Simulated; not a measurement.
An input:

```yaml
crystal:
  lattice:
    - [0.0, 3.1498198357, 3.1498198357]
    - [3.1498198357, 0.0, 3.1498198357]
    - [3.1498198357, 3.1498198357, 0.0]
  atoms:
    - { symbol: Sc, position: [0.125, 0.125, 0.125] }
    - { symbol: Sc, position: [0.875, 0.875, 0.875] }
hamiltonian:
  xc: pbesol
  pseudopotentials:
    kind: paw
    paw:
      Sc: "pseudopotentials/Sc.paw"
basis:
  ecutwfc: 420
  fft_grid_basis: typed
kpoints:
  mp_grid: { grid: [10, 10, 10], shift: [0, 0, 0] }
magnetization:
  spin_polarized: false
scf:
  occupations: { method: fermi_dirac, width: 0.1 }
  lower_state_search: "off"
output:
  stress: true
  write_density: true
  write_potential: true
  elf: true
  volumetric_format: npy
```

Output

```
Warning: the record states the generating functional pbe (its physics header spells it `PBE`), which answers neither for hamiltonian.xc's functional nor for the pbesol family's — results may be inconsistent (PPs are generated against a specific XC)
Engine: dft, aarch64-unknown-linux-gnu
Pseudopotentials: kind: paw
Pseudopotential: Sc, paw, valence charge 11, recommended cutoff 420 eV (normal) 
Functional definition: PBEsol
  exchange = pbesol_x
  correlation = pbesol_c
Crystal: 2 atoms, lattice volume = 62.501 Å³
Basis set: ecut = 420 eV, 1243 PW (Γ)
Bands: 15, of which v1, the nominal top of the filled ones, is band 11 counted from 1 (10 counted from 0)
Symmetry: 48 space group operations
Space group: Fd-3m (ITA 227), of the structure as read, at distance tolerance 4.0e-5 Å
k-points: 47 of 1000
Non-local potential: Sc, projectors of the file, l = 0: 3, l = 1: 2, l = 2: 3, l = 3: 1
PAW form: soft (Blöchl's): semilocal exchange-correlation on the pseudo side does not see the compensation charge
PAW frozen core: Sc, regenerated for the run's functional, and the local potential with it (the file was generated under x = pbe(κ = 0.804, μ = 0.2195149727645171), c = pbe(β = 0.06672455060314922))
PAW one-centre angular grid: Sc, 590 points (default); XC on 64 Gauss nodes
Initial density: superposition of atomic densities (neutral atoms: chi_scale 0, normalization atom), corrected by the library's trained network
Initial wavefunctions: pseudopotential atomic-orbital guess
Functional: x = pbesol(κ = 0.804, μ = 0.12345679012345678), c = pbesol(β = 0.046)
SCF iter   1: F=—  HF=-4218.755962 eV  |F-HF|=—  |Δ(HF+E_count)|=         —  Δρ=5.47e-3  dr2=2.14e-2  ethr=1.77e-3  ⟨swp⟩=4.0  Hψ=6539  notcnv=0
automatic band count: the SCF goes on with 19 bands, as 15 were too few: the levels above may hold too much charge
SCF iter   2: F=—  HF=-4218.753729 eV  |F-HF|=—  |Δ(HF+E_count)|=   2.23e-3  Δρ=2.91e-3  dr2=7.07e-3  ethr=9.73e-5  ⟨swp⟩=1.0  Hψ=1269  notcnv=0
SCF iter   3: F=—  HF=-4218.753062 eV  |F-HF|=—  |Δ(HF+E_count)|=   6.66e-4  Δρ=5.16e-4  dr2=3.45e-4  ethr=3.21e-5  ⟨swp⟩=2.0  Hψ=1022  notcnv=0
SCF iter   4: F=—  HF=-4218.753009 eV  |F-HF|=—  |Δ(HF+E_count)|=   5.38e-5  Δρ=1.31e-4  dr2=1.34e-5  ethr=1.57e-6  ⟨swp⟩=2.0  Hψ=998  notcnv=0
SCF iter   5: F=—  HF=-4218.753008 eV  |F-HF|=—  |Δ(HF+E_count)|=   7.71e-7  Δρ=3.09e-5  dr2=6.28e-7  ethr=6.11e-8  ⟨swp⟩=1.0  Hψ=893  notcnv=0
SCF iter   6: F=-4218.753008 eV  HF=-4218.753008 eV  |F-HF|=4.56e-9  |Δ(HF+E_count)|=   2.34e-7  Δρ=4.66e-6  dr2=1.13e-8  ethr=4.55e-10  ⟨swp⟩=8.3  Hψ=4886  notcnv=0
SCF 1 converged in 6 iterations: F = -4218.753008 eV  dr2 = 1.13e-8
SCF converged after 6 iterations
Free energy (F): -4218.753008 eV
Harris-Foulkes:  -4218.753008 eV  (|F-HF|=4.56e-9)
Internal energy: -4218.595002 eV  (E = F + TS)
E sigma→0 (E₀):  -4218.674005 eV
Entropy (-TS):   -0.158006 eV (-79.003 meV/atom)
Fermi energy:    6.498411 eV
--- Per-component energies (eV) ---
  E_band       = -399.966547
  E_kinetic    = 521.698142
  E_local      = -2104.558578  (includes V_loc(G=0)·N_el)
  E_nonlocal   = 176.631545
  E_hartree    = 748.156814
  E_xc         = -203.969786
  E_vxc        = -253.595253  (∫ρ·V_xc dr)
  E_paw        = -1866.928242  (= ΣΔE_a)
  E_vpaw       = -236.453913  (= ΣTr[D̂ρ^β])
  E_aug_tail   = 0.000019  (compensation charges beyond the density's cutoff)
  E_ewald      = -1489.882965
  E_core_change = 0.258050  (= ΣΔE_core)
  E_smearing   = -0.158006  (= −TS)
  E_closure    = 0.000000  (closes the sum)
  Σ components = -4218.753008   (vs F -4218.753008, Δ=0.00e0)
--- Stress (GPa, compression-positive) ---
       -0.013306       0.000000       0.000000
       -0.000000      -0.013306       0.000000
       -0.000000       0.000000      -0.013306
  P = ⅓ Tr σ = -0.0133 GPa (-0.133 kbar)
--- Band table (eV; the first three rows and the last of 47) ---
  k-point 0: bands = ["-43.1122", "-42.8053", "-22.0024", "-22.0024", "-22.0024", "-21.4895", "-21.4895", "-21.4895", "2.2989", "6.4728", "6.4728", "6.7694", "6.7694", "6.7694", "8.2586", "8.2586", "8.2586", "10.3375", "10.3375"]
  k-point 1: bands = ["-43.1067", "-42.8110", "-22.0089", "-22.0089", "-22.0024", "-21.4908", "-21.4830", "-21.4830", "2.4299", "6.3848", "6.3848", "6.7675", "6.9079", "6.9079", "8.0731", "8.2482", "8.2482", "10.3261", "10.3261"]
  k-point 2: bands = ["-43.0911", "-42.8270", "-22.0249", "-22.0249", "-22.0025", "-21.4939", "-21.4666", "-21.4666", "2.8113", "6.3014", "6.3014", "6.7799", "7.0838", "7.0838", "7.5665", "8.2795", "8.2795", "10.2824", "10.2824"]
  k-point 46: bands = ["-42.9598", "-42.9598", "-22.1269", "-22.1269", "-21.7504", "-21.7504", "-21.3674", "-21.3674", "5.4401", "5.4401", "6.4135", "6.4135", "7.2909", "7.2909", "7.6761", "7.6761", "9.9869", "9.9869", "10.1772"]
```

Run time: the PBEsol equation of state behind this (2 atoms in its input) took 2 s (wall time) on 2 threads (processor not recorded). The program was a development build.
